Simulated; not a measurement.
The calculation used DFT PBE, scalar-relativistic, plane waves, PAW. All cells share a 420 eV cutoff and Γ-centred k meshes spaced at most about 0.3 Å⁻¹ (about 0.25 or finer for metals, 2π included). No spin polarisation.

Temperature and zero-point effects are left out.

Two relaxed structures of TePtW₅:

A.

```
Te Pt W
1.0
     3.22635    0.00000    0.00000
     0.00000    3.22635    0.00000
     0.00000    0.00000   24.65916
Te Pt W
2 2 10
Direct
  0.00000 0.50000 0.92245
  0.50000 0.00000 0.07755
  0.50000 0.00000 0.84551
  0.00000 0.50000 0.15449
  0.50000 0.00000 0.21614
  0.00000 0.50000 0.27626
  0.00000 0.50000 0.40415
  0.50000 0.00000 0.46790
  0.50000 0.00000 0.34013
  0.50000 0.00000 0.72374
  0.00000 0.50000 0.65987
  0.50000 0.00000 0.59585
  0.00000 0.50000 0.53210
  0.00000 0.50000 0.78386
```

B.

```
Te Pt W
1.0
     3.97094    0.00000    0.00000
     0.00000    3.97094    0.00000
     0.00000    0.00000    8.03674
Te Pt W
1 1 5
Direct
  0.00000 0.00000 0.50000
  0.00000 0.00000 0.00000
  0.50000 0.50000 0.00000
  0.50000 0.00000 0.75813
  0.00000 0.50000 0.24187
  0.50000 0.00000 0.24187
  0.00000 0.50000 0.75813
```

Task: Which form is favoured at zero pressure, and by what margin per atom?

Result: A is lower, by 0.39 eV/atom. A has space group P4/nmm (No. 129), 18.3 Å³/atom and no gap on its mesh; B has space group P4/mmm (No. 123), 18.1 Å³/atom and no gap. Counting Pt or W atoms around Te (for each partner element, those within 1.25 times its shortest distance or 1.15 times the sum of covalent radii, where it is the nearest in units of that sum or under 1.3), A has Te 5 and B has Te 8. Even the lower one lies +0.07 eV/atom against the reference forms of the elements (uncorrected), so neither is stable at this level. In A, Te is surrounded by 4 Pt at 2.97 Å, 4 Te at 3.23 Å and 1 W at 3.42 Å; Pt has 4 W at 2.74 Å, 4 Te at 2.97 Å, 1 W at 3.00 Å and 4 Pt at 3.23 Å; W on its first site is surrounded by 4 W at 2.72 Å, 4 Pt at 2.74 Å, 1 W at 3.06 Å, 4 W at 3.23 Å and 1 Te at 3.42 Å; 4 more sites not described. In B, Te has 8 W at 2.87 Å; Pt is surrounded by 12 W at 2.78–2.81 Å; W on a site of symmetry 4/mmm is surrounded by 8 W at 2.78 Å and 4 Pt at 2.81 Å; 1 more site not described. Both come from invented guesses.

Spin–orbit coupling, which can matter for Pt, Te and W, is left out. Cells relaxed within their symmetry can be saddle points.
